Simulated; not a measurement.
PbO built on the rocksalt prototype, relaxed with r2SCAN, was run in a PAW code under altered settings. All numbers are computed, without spin polarisation but where a row says otherwise.

```yaml
crystal:
  lattice:
    - [0.00000, 2.60652, 2.60652]
    - [2.60652, 0.00000, 2.60652]
    - [2.60652, 2.60652, 0.00000]
  atoms:
    - { symbol: Pb, position: [0.00000, 0.00000, 0.00000] }
    - { symbol: O, position: [0.50000, 0.50000, 0.50000] }
```

The base run's other keys:
```yaml
kpoints:
  mp_grid: { grid: [6, 6, 6] }
hamiltonian:
  xc: r2scan
scf:
  occupations: { method: fixed }
  n_extra_bands: 4
```

It takes 7 iterations with 893 plane waves at 500 eV and 16 k points, and leaves a mean stress of -0.18 GPa. The gap over this mesh is 0.311 eV. It ran on 4 threads of AMD EPYC 7R13 Processor (Zen 3), on a shared host.

Outcomes, with energy and stress as changes against the base:
```
                                 setting            outcome  ΔF (meV/atom)  Δ mean stress (GPa)  gap on the mesh (eV)  iterations  wall time
                  basis.ecutrho_ratio: 1  converged, warned           -315                +5.42                 0.318           7     0.88 s
                      basis.ecutwfc: 500          converged            0.0                 0.00                 0.311           7        1 s
          scf.occupations: gaussian 0.05          converged            0.0                 0.00                 0.311           7     0.89 s
        scf.occupations: fermi_dirac 0.2          converged           -4.2                +0.19                 0.318           7     0.92 s
              hamiltonian.dispersion: d4          converged           -110                -0.71                 0.311           7     0.85 s
               scf.occupations: cold 1.5          converged           +101                -3.17                     –           8     0.83 s
    scf.occupations: methfessel_paxton 4          converged           +365                -3.17                     –           7     0.93 s
                        basis.ecutwfc: 0            refused              –                    –                     –           –     0.13 s
               scf.occupations: cold 0.2          converged           +0.3                +0.05                 0.315           7     0.87 s
                      basis.ecutwfc: 600          converged           -1.2                 0.00                 0.311           7      1.1 s
         kpoints.mp_grid.grid: [4, 4, 4]          converged          +10.4                -0.97                 0.250           7     0.81 s
                        basis.xc_grid: 1          converged           +0.2                +0.02                 0.311           7     0.76 s
hamiltonian.xc: lda (cutoff then 420 eV)          converged              –                -4.96                 0.600           6     0.48 s
                    hamiltonian.xc: scan            refused              –                    –                     –           –     0.01 s
```
A dash marks a value that wasn't obtained or can't be compared. Stress is positive in compression. The base took 1.2 s.

- basis.ecutrho_ratio: 1. The free energy moves by -315 meV an atom, the mean stress by +5.42 GPa and the gap on the mesh by +0.007 eV (to 0.318). A density grid this coarse aliases the density, so the change is an error. Warned: cutoff below recommended.
- scf.occupations: cold 1.5. The free energy moves by +101 meV an atom, the mean stress by -3.17 GPa and the gap on the mesh by +0.022 eV (to 0.333). The term −TS is +247 meV an atom, of a sign that arises since this scheme's broadening is partly negative. A width of 1.5 eV moves electrons across a gap of 0.31 eV: this is no longer the ground state.
- scf.occupations: methfessel_paxton 4. The free energy moves by +365 meV an atom, the mean stress by -3.17 GPa and the gap on the mesh by -0.095 eV (to 0.216). The term −TS is +530 meV an atom, of a sign that arises since this scheme's broadening is partly negative. A width of 4 eV moves electrons across a gap of 0.31 eV: this is no longer the ground state.
- basis.ecutwfc: 0. The program doesn't start. Error: invalid value for `basis.ecutwfc`: must be finite and > 0; got 0 eV
- hamiltonian.xc: lda. The cutoff follows the functional, from 500 to 420 eV. The mean stress moves by -4.96 GPa and the gap on the mesh by +0.289 eV (to 0.600). It's another functional on the same cell, so totals aren't comparable.
- hamiltonian.xc: scan. It is rejected at once. Error: YAML parse error: line 12 column 7: hamiltonian.xc: unknown variant `scan`, expected one of […]

Within 1 meV an atom, 0.1 GPa and 0.005 eV of the base stay: basis.ecutwfc: 500; scf.occupations: gaussian 0.05; scf.occupations: cold 0.2; basis.xc_grid: 1.

Spin-orbit coupling is left out; in compounds of Pb, Bi, Tl or Hg it can lower a gap by up to about 1 eV, split its edges or invert the bands.
